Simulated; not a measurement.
Computed with DFT PBE, scalar-relativistic, plane waves, PAW. All cells share a 420 eV cutoff and Γ-centred k meshes spaced at most about 0.3 Å⁻¹ (2π included). No spin polarisation.

These are static total energies at zero pressure.

Two relaxed structures of ScAl2N3:

A. Space group Cmc2_1 (No. 36), orthorhombic, a = 9.876 Å, b = 5.680 Å, c = 5.023 Å. Sc is surrounded by 4 N at 2.10–2.17 Å, 1 N at 2.86 Å, 8 Al at 3.09–3.25 Å and 2 Sc at 3.22 Å; around Al lie 4 N at 1.90–1.93 Å, 4 Sc at 3.09–3.25 Å, 6 Al at 3.11–3.24 Å and 1 N at 3.12 Å; around N on a site of symmetry 1 lie 3 Al at 1.90 Å and 1 Sc at 2.10 Å; around N on a site of symmetry m lie 2 Al at 1.93 Å and 2 Sc at 2.12–2.17 Å.

B. Space group P3m1 (No. 156), trigonal, a = 3.216 Å, c = 8.002 Å. Sc is surrounded by 4 N at 2.03–2.15 Å; Al on its first site has 4 N at 1.90–1.95 Å; Al on its second site is surrounded by 4 N at 1.91–1.95 Å; N on its first site has 1 Al at 1.90 Å and 3 Sc at 2.03 Å; N on its second site is surrounded by 4 Al at 1.91–1.95 Å; 1 more site not described.

Question: Which is lower in energy, and by how much?

Answer: A is lower, by 96 meV/atom. A has Sc and Al ordered on wurtzite sites, space group Cmc2_1 (No. 36), 11.7 Å³/atom and a gap of 2.99 eV on its mesh; B has Sc and Al ordered on zinc blende sites, space group P3m1 (No. 156), 11.9 Å³/atom and a gap of 2.94 eV. Both come from invented guesses.

Kohn–Sham gaps at this level usually fall short of measured ones. Cells relaxed within their symmetry can be saddle points.
